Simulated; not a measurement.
## What a trial cell of IrC3 relaxes into

Method: DFT PBE, scalar-relativistic, plane waves, PAW. Cutoff 420 eV, Γ-centred k mesh, Gaussian smearing, no spin polarisation in the final step.

The start puts IrC3 on the A15 structure type (Pm-3n, No. 223), with Ir in place of Si, C in place of Cr, at a guessed volume.

```xyz
8
Lattice="4.2148 0.0000 0.0000 0.0000 4.2148 0.0000 0.0000 0.0000 4.2148" Properties=species:S:1:pos:R:3 pbc="T T T"
Ir    0.0000    0.0000    0.0000
Ir    2.1074    2.1074    2.1074
C     0.0000    2.1074    1.0537
C     0.0000    2.1074    3.1611
C     1.0537    0.0000    2.1074
C     3.1611    0.0000    2.1074
C     2.1074    3.1611    0.0000
C     2.1074    1.0537    0.0000
```

Cell and atoms relax at zero pressure; the relaxation can't lower the symmetry of the start. After a coarse first stage the cell is made exact in the group found at 0.06 Å.

Formation energies are uncorrected and refer to the elements' standard structures at the same level.

Problem. What does it relax into?

Solution. It keeps Pm-3n (No. 223). The result has the A15 structure. Conventional cell: a = 4.094 Å. Around Ir lie 12 C at 2.29 Å; around C lie 2 C at 2.05 Å, 4 Ir at 2.29 Å and 8 C at 2.51 Å.

Space group Pm-3n (No. 223). a = 4.094 Å, b = 4.094 Å, c = 4.094 Å, α = 90.00°, β = 90.00°, γ = 90.00°
```
atom site symmetry x y z
  Ir    2a m-3.  0.0000  0.0000  0.0000
   C    6c     -4m.2  0.0000  0.5000  0.2500
```

Problem. What are its volume, energy, density and gap?

Solution. The volume per atom is 8.58 Å³ and the density is 11.04 g/cm³. The energy over the elements is 2.67 eV/atom and the gap on the 10×10×10 mesh is 0 eV (a metal).

The final run used a 10×10×10 mesh on its 8-atom cell and 0.10 eV smearing. The k mesh leaves about 4 meV/atom of noise in metals. Spin–orbit coupling is left out. A structure relaxed within its symmetry needn't be a true minimum.

Cost: 3 runs of about 0.49 core-minutes in all, on Intel Xeon 6975P-C (Granite Rapids) (shared hosts).